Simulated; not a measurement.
All numbers below come from DFT PBE, scalar-relativistic, plane waves, PAW. Settings: cutoff 420 eV, Γ-centred meshes spaced at most about 0.3 Å⁻¹, and about 0.25 Å⁻¹ or finer for metals (2π included), Gaussian smearing. No spin polarisation.

These are static total energies at zero pressure.

Compare these two cells of B2As, each relaxed at this level.

1.

Space group P-62m (No. 189). a = 7.032 Å, b = 7.032 Å, c = 3.048 Å, α = 90.00°, β = 90.00°, γ = 120.00°
```json
{"atom": "B", "site": "3f", "symmetry": "m2m", "x": "0.3833", "y": "0.0000", "z": "0.0000"}
{"atom": "B", "site": "3g", "symmetry": "m2m", "x": "0.2947", "y": "0.0000", "z": "0.5000"}
{"atom": "As", "site": "2c", "symmetry": "-6..", "x": "0.3333", "y": "0.6667", "z": "0.0000"}
{"atom": "As", "site": "1b", "symmetry": "-62m", "x": "0.0000", "y": "0.0000", "z": "0.5000"}
```

2.

Space group I4/mmm (No. 139). a = 2.753 Å, b = 2.753 Å, c = 17.763 Å, α = 90.00°, β = 90.00°, γ = 90.00°
```csv
atom,site,symmetry,x,y,z
B,4c,mmm.,0.0000,0.5000,0.0000
B,4e,4mm,0.0000,0.0000,0.4354
As,4e,4mm,0.0000,0.0000,0.1723
```

Question: Which is lower in energy, and by how much?

Answer: Cell 1 is lower, by 279 meV/atom. Cell 1 has space group P-62m (No. 189), 14.5 Å³/atom and no gap on its mesh; cell 2 has space group I4/mmm (No. 139), 11.2 Å³/atom and no gap. Counting As atoms around B (those within 1.25 times the shortest such distance or 1.15 times the sum of covalent radii; the shortest distance is added where it is long for a bond; a slash parts the counts of unlike sites), cell 1 has B 1/2 and cell 2 has B 4 from 2.7 Å/4 from 3.4 Å. Cell 1 holds B–B chains (shortest 1.65 Å); cell 2 holds B–B nets (shortest 1.79 Å). Even the lower one lies +0.56 eV/atom against the reference forms of the elements (uncorrected), so neither is stable at this level. Both come from invented guesses. The lowest form computed isn't among them: it has space group C2/m (No. 12), 12.0 Å³/atom and lies 58 meV/atom below the best shown.

No dispersion correction is applied, so the spacing and binding between layers, chains or molecules are poorly described (I4/mmm), and this can change margins and order among such cells. In P-62m an odd number of electrons in the primitive cell allows no gap without spin; a larger cell or a magnetic state could open one. Cells relaxed within their symmetry can be saddle points. Some structure types and database cells were kept out of the candidates from the start, so a known form may be missing.
